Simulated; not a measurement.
# YC (P6_3/mmc, relaxed from a wurtzite start): a single-point run

The task is a single-point run on YC (P6_3/mmc, relaxed from a wurtzite start). The structure is shown as the input types it.

Method: DFT PBE, scalar-relativistic, plane waves, PAW.

1 further run of the same task is left out (it didn't finish). Runs told in other sessions of the task aren't counted.

### 1 The starting structure

Symmetry: P6_3/mmc, No. 194, hexagonal system. The conventional cell has a = 4.287 Å, b = 4.287 Å, c = 4.925 Å, α = 90.00°, β = 90.00°, γ = 120.00°. Around Y (site symmetry -6m2) lie 5 C at 2.46 to 2.47 Å. Around C (site symmetry -6m2) lie 5 Y at 2.46 to 2.47 Å.

Structure file:

```cif
data_structure
_symmetry_space_group_name_H-M 'P 1'
_symmetry_Int_Tables_number 1
_cell_length_a 4.2867
_cell_length_b 4.2867
_cell_length_c 4.9248
_cell_angle_alpha 90.000
_cell_angle_beta 90.000
_cell_angle_gamma 120.000
_cell_volume 78.37
loop_
_atom_site_label
_atom_site_type_symbol
_atom_site_fract_x
_atom_site_fract_y
_atom_site_fract_z
_atom_site_occupancy
Y1 Y 0.66667 0.33333 0.06256 1
Y2 Y 0.33333 0.66667 0.56256 1
C1 C 0.66667 0.33333 0.56264 1
C2 C 0.33333 0.66667 0.06264 1
```

### 2 The calculation

Input file input.yaml:

```yaml
crystal:
  lattice:
    - [4.286653186329, 2.88673793414e-11, 0.0]
    - [-2.14332659319, 3.71235055656, 0.0]
    - [0.0, 0.0, 4.9248138779]
  atoms:
    - { symbol: "Y", position: [0.6666666666667, 0.3333333333333, 0.0625638345] }
    - { symbol: "Y", position: [0.3333333333333, 0.6666666666667, 0.5625638345] }
    - { symbol: C, position: [0.6666666666667, 0.3333333333333, 0.5626361655] }
    - { symbol: C, position: [0.3333333333333, 0.6666666666667, 0.0626361655] }
basis:
  ecutwfc: 420
  ecutrho_ratio: 4
kpoints:
  mp_grid: { grid: [1, 1, 1] }
hamiltonian:
  xc: pbe
scf:
  occupations: { method: gaussian, width: 0.05 }
  max_iter: 80
output:
  forces: true
  stress: true
```

The run is started by

```sh
dft run input.yaml --threads 2 --pin off --max-ram 2662MiB --backend cpu --events-out ev --progress --plain --runs-dir out
```

Q: Will this input give a usable result? If not, why, and what should change?

The run converged and reported no error. That alone doesn't make the input a sound one.

In the input, kpoints.mp_grid.grid is [1, 1, 1]. The zone is sampled at a single point, which suits only large cells or molecules.

The test: set kpoints.mp_grid.grid to [10, 10, 6].

Cost: of two timed runs behind this (inputs of 4 atoms), the shorter took 0.32 s of wall time and the longer 32 s, on 2 threads of Arm Neoverse V2. Among them: PBE single point, 32 s. The hosts were shared with other jobs. The program was a development build.
